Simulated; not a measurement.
TiAu from its elements: all-electron against pseudopotential results

```
CELL_PARAMETERS angstrom
4.62410 0.00000 0.00000
0.00000 3.00299 0.00000
0.00000 0.00000 4.93371
ATOMIC_POSITIONS crystal
Ti 0.25000 0.00000 0.81304
Ti 0.75000 0.00000 0.18696
Au 0.25000 0.50000 0.31953
Au 0.75000 0.50000 0.68047
```

The cell comes from a relaxation on PAW files under the same functional, begun from a database entry that needn't be the ground state.

All numbers are PBE results (scalar-relativistic) from the program, with a Γ-centred 8×12×7 k mesh, Fermi–Dirac smearing of 0.05 eV, spin-polarised from start moments Ti1 1, Ti2 1 μB. Methods: LAPW: all electrons, basis error target 0.5 meV/atom; PAW: frozen-core files, cutoff 420 eV; crystal datasets: all electrons, by PAW datasets that the program makes for each cell.

The elements are taken as Au fcc, Ti hcp, each relaxed on PAW files under the same functional and computed by the same method as the compound; zero-point and thermal terms are left out.

Other magnetic orders may lie lower. Spin–orbit coupling is left out, which matters for the heavy atoms.

**Question.** What is the formation energy by LAPW, and how far do the other methods lie from it?

**Answer.** -0.409 eV/atom; PAW +1.4 meV/atom; crystal datasets 0.0 meV/atom. The compound is bound against these elements; other compounds of the system weren't compared.

**Question.** Give the LAPW value for one formula unit in kJ/mol.

**Answer.** -0.409 eV/atom × 2 atoms × 96.485 kJ/(mol·eV) = -78.9 kJ/mol, at zero temperature and without zero-point motion.

**Question.** How does the cell move when LAPW relaxes it further?

**Answer.** The volume goes from 17.128 to 17.130 Å³/atom (+0.01 %).

Timing: 4 timed runs behind this (inputs of 4 atoms) needed 17 s to 6.1 min of wall time each, on 2 threads of Intel Xeon 6975P-C (Granite Rapids). Launch command: `dft run input.yaml --threads 2 --pin off --max-ram 6144MiB --backend cpu --events-out ev --progress --plain --runs-dir out`. The hosts were shared with other jobs. The program was a development build.
